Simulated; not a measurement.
SiC2N4 (β-Si3N4 sites, P2_1/m): the band gap by level of theory

All numbers come from an electronic-structure code. Spin-unpolarised throughout. Whether this structure exists isn't addressed.

SiC2N4 on the sites of β-Si3N4 (relaxed group P2_1/m), relaxed with r2SCAN. It is monoclinic, P2_1/m (No. 11); conventional cell a = 6.779 Å, b = 2.579 Å, c = 6.865 Å, β = 119.1°, 7.49 Å³ an atom. Si is surrounded by 4 N at 1.66–1.73 Å; C is surrounded by 4 N at 1.45–1.52 Å; C is surrounded by 4 N at 1.43–1.53 Å; N is surrounded by 2 C at 1.45–1.47 Å and 1 Si at 1.73 Å; N is surrounded by 2 C at 1.53 Å and 1 Si at 1.72 Å; N is surrounded by 1 C at 1.45 Å and 2 Si at 1.66 Å; N is surrounded by 3 C at 1.43–1.52 Å.

```
CELL_PARAMETERS angstrom
6.77907 0.00000 0.02913
0.00000 2.57873 0.00000
-3.36445 0.00000 5.98445
ATOMIC_POSITIONS crystal
Si 0.39399 0.25000 0.17012
C 0.16590 0.75000 0.75522
C 0.21123 0.75000 0.41713
C 0.78877 0.25000 0.58287
C 0.83410 0.25000 0.24478
Si 0.60601 0.75000 0.82988
N 0.68383 0.25000 0.33906
N 0.31617 0.75000 0.66094
N 0.28100 0.25000 0.34636
N 0.30291 0.75000 0.99532
N 0.97089 0.75000 0.31199
N 0.02911 0.25000 0.68801
N 0.71900 0.75000 0.65364
N 0.69709 0.25000 0.00468
```

Gaps on the r2SCAN cell, each the least over its mesh and the special points:
```csv
level,k mesh,gap (eV),kind,edges,least direct gap (eV)
PBE,4×10×4,2.51,indirect,Γ–Z (0.30) → A–E (0.70),2.82
r2SCAN,4×10×4,2.98,indirect,Γ–Z (0.29) → A–E (0.70),3.23
HSE06,4×6×4,3.95,indirect,Γ–Z (0.29) → A–E (0.70),4.34
PBE0,4×6×4,4.72,indirect,Γ–Z (0.29) → A–E (0.70),5.12
```
PBE: smearing of 0.02 eV; the others have fixed occupations.
Wave cutoffs: 420 eV, 500 eV (r2SCAN).
Points off the special ones are mesh points or PBE's searched band edges, reused at the other levels.

The HSE06 gap is indirect, 3.95 eV (Γ–Z (0.29 of the way from Γ) to A–E (0.70 of the way from A)), below the direct gap of 4.34 eV at Γ. With r2SCAN, at Γ the top three valence levels group as 1+1+1 from the top, spread over 295 meV.

r2SCAN covers 32 % of the step from PBE to HSE06. All these functionals give a gap of the same kind, indirect.

r2SCAN (ground state on 4×8×4): ε∞: 4.83, 4.87 and 4.71 along x, y and z. Born charges, averaged over directions: Si +3.48, C +2.37 to +2.42, N -2.39 to -1.74 e. The program notes that the ground state's band table doesn't vouch for all the bands that the response reads.

The meshes of the hybrids are coarse, so their gaps aren't converged to the digits shown.

The splittings at Γ are without spin-orbit coupling, which regroups them where it is of like size.

Cost: 7 timed runs behind this (inputs of 14 atoms) needed 5.5 s to 1.9 min of wall time each (median 21 s), on one NVIDIA H100 GPU, with 2 threads of AMD EPYC 7R13 (Zen 3). Among them: PBE band structure, 5.5 s; r2SCAN single point, 6 s; r2SCAN relaxation, 13 s; PBE relaxation, 21 s; HSE06 single point, 87 s; PBE0 single point, 1.9 min. The times give a sense of scale, and aren't a controlled comparison. The hosts were shared, so the times are rough. The program was a development build.
